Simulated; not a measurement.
Method: DFT PBE, scalar-relativistic, plane waves, PAW. All cells share a 420 eV cutoff and Γ-centred k meshes spaced about 0.3 Å⁻¹ or finer (0.25 for metals, 2π included). No spin polarisation in the final relaxations.

Temperature and zero-point effects are left out. All come from trial cells, and lower structures may exist.

**Question.** Order these relaxed structures of ZnCd3Se2S2 by energy, lowest first, with the energy over the lowest of them.
A.

Space group P3m1 (No. 156). a = 4.191 Å, b = 4.191 Å, c = 13.841 Å, α = 90.00°, β = 90.00°, γ = 120.00°
```
atom  site  symmetry       x       y       z
  Zn    1a       3m. 0.0000  0.0000  0.0014
  Cd    1b       3m. 0.3333  0.6667  0.7695
  Cd    1c       3m. 0.6667  0.3333  0.5013
  Cd    1b       3m. 0.3333  0.6667  0.2327
  Se    1c       3m. 0.6667  0.3333  0.6937
  Se    1b       3m. 0.3333  0.6667  0.4256
   S    1b       3m. 0.3333  0.6667  0.9544
   S    1a       3m. 0.0000  0.0000  0.1714
```

B.

Space group Pmn2_1 (No. 31). a = 8.423 Å, b = 7.272 Å, c = 6.842 Å, α = 90.00°, β = 90.00°, γ = 90.00°
```
atom  site  symmetry       x       y       z
  Zn    2a       m.. 0.5000  0.1582  0.5084
  Cd    4b         1  0.2512  0.6776  0.4916
  Cd    2a       m.. 0.0000  0.1530  0.5059
  Se    4b         1  0.7375  0.3240  0.3830
   S    2a       m.. 0.0000  0.8307  0.3536
   S    2a       m.. 0.5000  0.8558  0.3828
```

C.

Space group Cmm2 (No. 35). a = 8.371 Å, b = 8.428 Å, c = 5.941 Å, α = 90.00°, β = 90.00°, γ = 90.00°
```json
{"atom": "Zn", "site": "2a", "symmetry": "mm2", "x": "0.0000", "y": "0.0000", "z": "0.9845"}
{"atom": "Cd", "site": "4c", "symmetry": "..2", "x": "0.2500", "y": "0.7500", "z": "0.5129"}
{"atom": "Cd", "site": "2b", "symmetry": "mm2", "x": "0.5000", "y": "0.0000", "z": "0.9921"}
{"atom": "Se", "site": "4e", "symmetry": "m..", "x": "0.5000", "y": "0.2630", "z": "0.2369"}
{"atom": "S", "site": "4d", "symmetry": ".m.", "x": "0.2376", "y": "0.0000", "z": "0.7619"}
```

**Answer.** B (0 meV/atom), C (10 meV/atom), A (30 meV/atom). Forms: B Pmn2_1; C Cmm2; A P3m1. Counting S or Se atoms around Cd and Zn (for each partner element, those within 1.25 times its shortest distance or 1.15 times the sum of covalent radii, where it is the nearest in units of that sum or under 1.3): B has Zn 4, Cd 4; C has Zn 4, Cd 4; A has Zn 4, Cd 4.

With atoms moved at random, Pmn2_1 and Cmm2 came back. Without a clear test, and held by symmetry: P3m1.

Some candidate types were left out of the draw beforehand, so a known form may be missing.

Timing: 6 of the runs behind this (PBE cell relaxation; inputs of 8 to 16 atoms) needed 13 s to 6.1 min of wall time each (median 1.8 min), on one thread of Intel Xeon 6975P-C (Granite Rapids). Launch command: `dft run input.yaml --threads 1 --pin off --max-ram 2560MiB --backend cpu --events-out ev --progress --plain --runs-dir out`. The hosts were shared, and the program was a development build.
